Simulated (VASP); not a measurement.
# AgBr: screened Coulomb integrals of an active space by constrained RPA

AgBr, molecule in box, 2 atoms in the cell. PBE, constrained RPA for the effective Coulomb interaction; PAW potentials Br_GW, Ag_GW (PBE set).

Bond length: 2.168 Å, 0.90 times the bond of the free molecule (measured, or relaxed with PBE0-D4); Target states: HOMO-1 to LUMO; Empty bands asked for: 120; Cutoff of the response function (eV): 90.

## Input

INCAR.step1:
```
SYSTEM = AgBr
ALGO = Normal
EDIFF = 1E-7
ENCUT = 350
GGA = PE
ISMEAR = -1
LASPH = .True.
LCHARG = .False.
LWAVE = .True.
NELM = 150
PREC = Accurate
SIGMA = 0.02
```

INCAR.step2, as INCAR.step1 but for:
```
- ALGO = Normal
- NELM = 150
+ ALGO = Exact
+ LOPTICS = .True.
+ NBANDS = 129
+ NELM = 1
```

INCAR.step3:
```
SYSTEM = AgBr
ALGO = CRPA
ENCUT = 350
ENCUTGW = 90
GGA = PE
ISMEAR = -1
LASPH = .True.
LCHARG = .False.
LOCALIZED_BASIS = BLOCH
LWAVE = .False.
NBANDS = 132
NCRPA_BANDS = 8 9 10
NTARGET_STATES = 8 9 10
PREC = Accurate
PRECFOCK = Fast
SIGMA = 0.02
```

KPOINTS:
```
k-points
0
Gamma
  1 1 1
```

POSCAR:
```
AgBr
1.0
    7.3500000000      0.0000000000      0.0000000000
    0.0000000000      6.1500000000      0.0000000000
    0.0000000000      0.0000000000      6.4300000000
Br Ag
1 1
Direct
    0.6255408200      0.4468341500      0.5723709200
    0.3744591800      0.5531658500      0.4276290800
```

Commands (each step's output is kept before the next begins):
```
cat potpaw_PBE.64/Br_GW/POTCAR potpaw_PBE.64/Ag_GW/POTCAR > POTCAR
cp INCAR.step1 INCAR
mpirun -np 4 vasp_std > vasp.out
cp INCAR.step2 INCAR
mpirun -np 4 vasp_std > vasp.out
cp INCAR.step3 INCAR
mpirun -np 4 vasp_std > vasp.out
```

## Result

- Screened Coulomb integral, mean over all pairs of target states (eV): 6.07
- Bare Coulomb integral, mean over all pairs (eV): 8.71
- Screened exchange between different states, mean (eV): 0.22
- Bare exchange between different states, mean (eV): 0.29

Target levels:

| Band | Energy (eV) | Occupation |
|---|---|---|
| 8 | -4.70 | 1.00 |
| 9 | -4.68 | 1.00 |
| 10 | -2.38 | 0.00 |

Screened density-density integrals (eV):

| Band | 8 | 9 | 10 |
|---|---|---|---|
| 8 | 7.34 | 6.55 | 5.23 |
| 9 | 6.55 | 7.36 | 5.21 |
| 10 | 5.23 | 5.21 | 5.94 |

Screened exchange integrals (eV):

| Band | 8 | 9 | 10 |
|---|---|---|---|
| 8 | 7.34 | 0.40 | 0.13 |
| 9 | 0.40 | 7.36 | 0.14 |
| 10 | 0.13 | 0.14 | 5.94 |

Bare density-density integrals (eV):

| Band | 8 | 9 | 10 |
|---|---|---|---|
| 8 | 11.13 | 10.13 | 6.94 |
| 9 | 10.13 | 11.18 | 6.92 |
| 10 | 6.94 | 6.92 | 8.09 |

Limits: the molecule sits in a small periodic box, whose images bear on all the integrals, and no larger one was tried.

VASP 6.6.1 took 114 s on 4 cores (Intel Xeon Platinum 8488C (Sapphire Rapids)), a shared host.
